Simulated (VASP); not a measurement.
**A VASP 6.6.1 relaxation on SnGe**

INCAR

```
LWAVE = .FALSE.
GGA = PE
SIGMA = 0.02
LCHARG = .FALSE.
NBANDS = 21
NELM = 71
LASPH = .TRUE.
ISMEAR = -1
PREC = Accurate
ENCUT = 600
IBRION = 2
EDIFFG = -5E-3
EDIFF = 1E-7
LREAL = .FALSE.
ISIF = 3
NSW = 40
```

KPOINTS

```
KPOINTS created by Atomic Simulation Environment
0
Monkhorst-Pack
6 6 6
0 0 0
```

POSCAR

```
Sn Ge
 1.0000000000000000
     0.0000000000000000    2.9854782420000001    2.9854782420000001
     2.9854782420000001    0.0000000000000000    2.9854782420000001
     2.9854782420000001    2.9854782420000001    0.0000000000000000
 Sn  Ge
   1   1
Cartesian
  0.0000000000000000  0.0000000000000000  0.0000000000000000
  1.4927391210000001  1.4927391210000001  1.4927391210000001
```

The recommended PBE PAW datasets give the neutral cell 28 valence electrons.

Command

```
mpirun -np 1 vasp_std
```

OSZICAR

```
N       E                     dE             d eps       ncg     rms          rms(c)
DAV:   1     0.225244473757E+03    0.22524E+03   -0.15474E+04  1286   0.312E+03
DAV:   2     0.258533615208E+02   -0.19939E+03   -0.19359E+03  1196   0.639E+02
DAV:   3    -0.687785547720E+01   -0.32731E+02   -0.32541E+02  1356   0.164E+02
DAV:   4    -0.827070243787E+01   -0.13928E+01   -0.13921E+01  1356   0.374E+01
DAV:   5    -0.830792336720E+01   -0.37221E-01   -0.37220E-01  1519   0.629E+00    0.360E+00
DAV:   6    -0.820192245135E+01    0.10600E+00   -0.11083E-01  1692   0.394E+00    0.209E+00
DAV:   7    -0.816754741573E+01    0.34375E-01   -0.86368E-02  1345   0.260E+00    0.339E-01
DAV:   8    -0.816871190365E+01   -0.11645E-02   -0.11712E-02  1415   0.168E+00    0.959E-02
DAV:   9    -0.816926799291E+01   -0.55609E-03   -0.12053E-03  1266   0.342E-01    0.447E-02
DAV:  10    -0.816936248314E+01   -0.94490E-04   -0.16107E-04  1377   0.170E-01    0.108E-02
...
DAV:   6    -0.830603960004E+01    0.23930E-07   -0.70196E-08   778   0.333E-03
   6 F= -.83060396E+01 E0= -.83057274E+01  d E =-.230402E-04
       N       E                     dE             d eps       ncg     rms          rms(c)
DAV:   1    -0.830606468099E+01   -0.25057E-04   -0.44131E-04  1431   0.349E-01    0.287E-02
DAV:   2    -0.830604343269E+01    0.21248E-04   -0.30273E-05  1557   0.944E-02    0.138E-02
DAV:   3    -0.830603806961E+01    0.53631E-05   -0.12400E-05  1580   0.541E-02    0.300E-03
DAV:   4    -0.830603844824E+01   -0.37862E-06   -0.84404E-07  1506   0.141E-02    0.100E-03
DAV:   5    -0.830603855800E+01   -0.10976E-06   -0.27081E-08   593   0.244E-03    0.412E-04
DAV:   6    -0.830603856769E+01   -0.96979E-08   -0.81996E-09   588   0.119E-03
   7 F= -.83060386E+01 E0= -.83057280E+01  d E =-.220079E-04
```

Standard output (part)

```
POSCAR found type information on POSCAR SnGe
 POSCAR found :  2 types and       2 ions
 LDA part: xc-table for (Slater+PW92), standard interpolation
 POSCAR, INCAR and KPOINTS ok, starting setup
 WAVECAR not read
 entering main loop
 curvature:   0.00 expect dE= 0.000E+00 dE for cont linesearch  0.000E+00
 search vector abs. value=  0.424E+00
 bond charge predicted
 trial-energy change:   -0.116745  1 .order   -0.143670   -0.424328    0.136987
 bond charge predicted
 curvature:  -0.35 expect dE=-0.312E-05 dE for cont linesearch -0.312E-05
 ZBRENT: interpolating
 opt :   0.7088  next Energy=    -8.306040 (dE=-0.137E+00)
 bond charge predicted
 curvature:  -0.47 expect dE=-0.783E-04 dE for cont linesearch -0.783E-04
 ZBRENT: accuracy reached
 search vector abs. value=  0.168E-03
 bond charge predicted
 bond charge predicted
 curvature:  -0.22 expect dE=-0.259E-05 dE for cont linesearch -0.259E-05
 ZBRENT: interpolating
 opt :   0.5778  next Energy=    -8.306041 (dE=-0.249E-04)
 bond charge predicted
 curvature:  -0.16 expect dE=-0.694E-06 dE for cont linesearch -0.694E-06
 search vector abs. value=  0.438E-05
 reached required accuracy - stopping structural energy minimisation
```

From OUTCAR

```
k-points           NKPTS =     28   k-points in BZ     NKDIM =     28   number of bands    NBANDS=     21

   NELECT =      28.0000    total number of electrons

   dimension x,y,z NGX =    36 NGY =   36 NGZ =   36
   dimension x,y,z NGXF=    72 NGYF=   72 NGZF=   72

  energy-cutoff  :      600.00
  volume of cell :       59.99
      direct lattice vectors                 reciprocal lattice vectors
    -0.000000000  3.106999668  3.106999668    -0.160926956  0.160926956  0.160926956
     3.106999668 -0.000000000  3.106999668     0.160926956 -0.160926956  0.160926956
     3.106999668  3.106999668  0.000000000     0.160926956  0.160926956 -0.160926956

 k-points in reciprocal lattice and weights: KPOINTS created by Atomic Simulation Env
   0.08333333  0.08333333  0.08333333       0.009
   0.25000000  0.08333333  0.08333333       0.028
   0.41666667  0.08333333  0.08333333       0.028
  -0.41666667  0.08333333  0.08333333       0.028
  -0.25000000  0.08333333  0.08333333       0.028
  -0.08333333  0.08333333  0.08333333       0.028
   0.25000000  0.25000000  0.08333333       0.028
   0.41666667  0.25000000  0.08333333       0.056
   ...

 E-fermi :   4.7593

 k-point     1 :       0.0833    0.0833    0.0833
  band No.  band energies     occupation
      1     -19.6946      2.00000
      2     -19.6946      2.00000
      3     -19.6945      2.00000
      4     -19.6790      2.00000
      5     -19.6790      2.00000
      6     -16.6654      2.00000
      7     -16.6643      2.00000
      8     -16.6643      2.00000
      9     -16.6297      2.00000
     10     -16.6297      2.00000
     11      -6.2834      2.00000
     12       3.0114      2.00000
     13       4.7317      1.59831
     14       4.7317      1.59831
     15       5.2348      0.00000
     16       7.3999      0.00000
     17       7.3999      0.00000
     18       7.4663      0.00000
     19      10.9040      0.00000
     20      12.8252      0.00000
     21      12.8252      0.00000

 k-point     2 :       0.2500    0.0833    0.0833
  band No.  band energies     occupation
      1     -19.6950      2.00000
      2     -19.6949      2.00000
      3     -19.6942      2.00000
      4     -19.6784      2.00000
      5     -19.6782      2.00000
      6     -16.6675      2.00000
      7     -16.6615      2.00000
      8     -16.6598      2.00000
      9     -16.6304      2.00000
     10     -16.6295      2.00000
     11      -5.9189      2.00000
     12       1.2182      2.00000
     13       3.5978      2.00000
     14       4.4870      2.00000
     15       5.7607      0.00000
     16       7.7463      0.00000
     17       7.8973      0.00000
     18       8.9269      0.00000
     19      11.7736      0.00000
     20      12.0782      0.00000
     21      12.6343      0.00000

 ...

  Total        0.0077761      0.0077761      0.0077761     -0.0000000     -0.0000000      0.0000000
  in kB        0.2076917      0.2076917      0.2076917     -0.0000000     -0.0000000      0.0000000
  external PRESSURE =       0.2076917 kB  Pullay stress =       0.0000000 kB

 POSITION                                       TOTAL-FORCE (eV/Angst)
 -----------------------------------------------------------------------------------
      0.00000      0.00000      0.00000         0.000000      0.000000      0.000000
      1.55350      1.55350      1.55350        -0.000000     -0.000000     -0.000000
 -----------------------------------------------------------------------------------
    total drift:                               -0.000000     -0.000000     -0.000000

  FREE ENERGIE OF THE ION-ELECTRON SYSTEM (eV)
  ---------------------------------------------------
  free  energy   TOTEN  =        -8.3060385677 eV

  energy  without entropy=       -8.3054174951  energy(sigma->0) =       -8.30572803
```

```
ionic step  ΔE (meV/atom)  volume (Å³)  largest force (eV/Å)  pressure (GPa)  electronic steps
         1            0.0        53.22                 0.000            7.29                14
         2          -58.4        63.10                 0.000           -1.98                12
         3          -68.3        59.97                 0.000            0.03                10
         4          -68.3        60.11                 0.000           -0.13                 6
         5          -68.3        59.91                 0.000            0.15                 6
         6          -68.3        60.00                 0.000           -0.03                 6
         7          -68.3        59.99                 0.000            0.02                 6
```

It converged. Results: relaxed cell vector lengths 4.394, 4.394, 4.394 Å; relaxed cell volume 59.99 Å³.

The shifted mesh misses Γ, so a band edge there is missed. The volume moved far on the plane waves of the start cell, so a restart from CONTCAR is due.

On sound settings the PBE relaxation ends at 60.13 Å³.

The run took about 76 s on one core of a shared host (Intel Xeon 6975P-C) and held 0.24 GiB at most.
